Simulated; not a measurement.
Rb2Te: levels along high-symmetry lines

```
Te Rb
1.0
     0.00000    4.30010    4.30010
     4.30010    0.00000    4.30010
     4.30010    4.30010    0.00000
Te Rb
1 2
Direct
  0.00000 0.00000 0.00000
  0.25000 0.25000 0.25000
  0.75000 0.75000 0.75000
```

Atom numbers follow the list: Te1, Rb2, Rb3.

The conventional cell has a = 8.600 Å, b = 8.600 Å, c = 8.600 Å, α = 90.00°, β = 90.00°, γ = 90.00°. Te (atom 1) has 8 Rb at 3.72 Å as nearest neighbours. Around Rb (atom 2) lie 4 Te at 3.72 Å.

The cell was built from the fluorite type and relaxed in the same program, and has space group Fm-3m; it needn't be a known or the stable phase.

No spin–orbit coupling, which matters for the heavy atoms here.

Level of theory: DFT, PBE, all-electron LAPW, scalar-relativistic.

Sampling and basis: a Γ-centred 8×8×8 k mesh, Fermi–Dirac smearing of 0.03 eV, basis error target 1 meV/atom, no spin polarisation.

Points in fractions of the reciprocal vectors of this cell: Γ (0, 0, 0), X (0.5, 0, 0.5), U (0.625, 0.25, 0.625), K (0.375, 0.375, 0.75), L (0.5, 0.5, 0.5), W (0.5, 0.25, 0.75). The path joins them by straight lines in the order Γ–X–U–K–Γ–L–W–X; legs that retrace an earlier one aren't tabulated. Energies are in eV from the top of the valence band.

Task: List the levels at Γ between -14 and 5.5 eV.

Result: -10.67 (×3), -10.51 (×3), -8.52, -0.19 (×3), 1.89, 4.39 (×2).

Task: List the levels at K between -14 and 5.5 eV.

Result: -10.82, -10.70, -10.69, -10.52, -10.51, -10.47, -8.31, -0.55, -0.20, -0.02, 3.20, 4.19, 5.11, 5.40, 5.46.

Task: List the levels at X between -14 and 5.5 eV.

Result: -10.84, -10.72 (×2), -10.48 (×2), -10.46, -8.31, -0.73, 0.00 (×2), 3.02, 3.95, 5.36.

Task: What is the band gap?

Result: 1.89 eV, indirect from X (0.5, 0, 0.5) to Γ.

Cost: the run behind this (3 atoms in its input) took 23 s of wall time on one thread (processor not recorded). The program was a development build.
